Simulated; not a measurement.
BaCd₂As₂ in the CaAl2Si2 structure was relaxed with 4 functionals, cell and atoms free, the symmetry of the start kept (meshes: PBE 6×6×4, r2SCAN 6×6×4, PBEsol 6×6×4, LDA 6×6×4). These are computed values for a spin-unpolarised cell that may be hypothetical; none is a measurement.

The LDA result:
```xyz
5
Lattice="4.4437 0.0000 0.0000 -2.2219 3.8484 0.0000 0.0000 0.0000 7.5118" Properties=species:S:1:pos:R:3 pbc="T T T"
Ba    0.0000    0.0000    0.0000
Cd    0.0000    2.5656    4.7330
Cd    2.2219    1.2828    2.7788
As    0.0000    2.5656    1.9638
As    2.2219    1.2828    5.5480
```

The symmetry is P-3m1 (No. 164, trigonal); conventional cell a = 4.444 Å, c = 7.512 Å, 25.69 Å³ an atom. Ba is surrounded by 6 As at 3.23 Å; Cd is surrounded by 4 As at 2.69–2.77 Å; As is surrounded by 4 Cd at 2.69–2.77 Å and 3 Ba at 3.23 Å.

Task: Order the functionals by the relaxed volume, smallest first.
A. LDA
B. r2SCAN
C. PBE
D. PBEsol

Result: A (25.69 Å³/atom), D (26.62 Å³/atom), B (27.72 Å³/atom), C (28.21 Å³/atom).

Task: What lattice does PBEsol give?

Result: a = 4.498 Å, c = 7.597 Å; the volume differs by +3.6 % from LDA's. Ba has 6 As at 3.27 Å; Cd has 4 As at 2.73–2.80 Å; As has 4 Cd at 2.73–2.80 Å and 3 Ba at 3.27 Å.

Task: What lattice does r2SCAN give?

Result: a = 4.549 Å, c = 7.734 Å; the volume differs by +7.9 % from LDA's. Around Ba lie 6 As at 3.33 Å; around Cd lie 4 As at 2.75–2.82 Å; around As lie 4 Cd at 2.75–2.82 Å and 3 Ba at 3.33 Å.

Task: Held at the r2SCAN cell, what mean stress do LDA and PBE find, and does its sign point to their own minimum?

Result: Yes. LDA -3.69 GPa, and its relaxed volume is -7.3 % from r2SCAN's; PBE +0.97 GPa, and its relaxed volume is +1.8 % from r2SCAN's. Compression counts positive, so a positive stress asks for a larger cell.

Wall-clock times with 5 atoms in the input: LDA single point, 2.3 s; PBE band structure, 4 s; PBEsol relaxation, 9.6 s; PBE relaxation, 17 s; r2SCAN relaxation, 17 s; LDA relaxation, 33 s. They ran on 4 threads of Intel Xeon Platinum 8375C (Ice Lake). Launch command: `dft run input.yaml --threads 4 --pin off --max-ram 7372MiB --backend cpu --events-out ev --progress --plain --runs-dir out`. The times give a sense of scale, and aren't a controlled comparison. The hosts were shared, so the times are rough. The program was a development build.
